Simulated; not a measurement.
**How an unstable SrSi structure lowers its energy**

The calculation used an electronic-structure code, DFT PBE, scalar-relativistic, plane waves, PAW. All cells share a 420 eV cutoff and Γ-centred k meshes spaced at most 0.3 Å⁻¹ (0.19 for metals, 2π included).

The start was the CuAu (L1_0) type (P4/mmm, No. 123), relaxed within its symmetry. A cell of 8 atoms (4 times the primitive one) was then disturbed at random, relaxed without symmetry and relaxed once more on a fine mesh. The k mesh leaves about 4 meV/atom of noise in metals.

Before:

```
Sr Si
1.0
     3.46216    0.00000    0.00000
     0.00000    3.46216    0.00000
     0.00000    0.00000    4.43206
Sr Si
1 1
Direct
  0.50000 0.50000 0.50000
  0.00000 0.00000 0.00000
```

After:

Space group Cmmm (No. 65). a = 6.815 Å, b = 8.637 Å, c = 3.577 Å, α = 90.00°, β = 90.00°, γ = 90.00°
| atom | site | symmetry | x | y | z |
| --- | --- | --- | --- | --- | --- |
| Sr | 4j | m2m | 0.5000 | 0.2876 | 0.5000 |
| Si | 4g | 2mm | 0.6756 | 0.0000 | 0.0000 |

Task: Is this a distortion of the same structure or a reconstruction, and what lowers the energy?

Result: A distortion: the Sr–Si network is kept, and P4/mmm (No. 123) becomes Cmmm (No. 65). Each Sr has on average 5 Sr contacts in place of 4, longer on average (3.46 → 3.55 Å); Si–Si bonds form, at 2.39 Å.

Task: What does it gain?

Result: 167 meV/atom, with the volume going from 26.56 to 26.32 Å³/atom. Against the elements the energy goes from -0.13 to -0.30 eV/atom.

Cost: 4 runs of about 10 core-minutes in all, on Arm Neoverse V2 (shared hosts).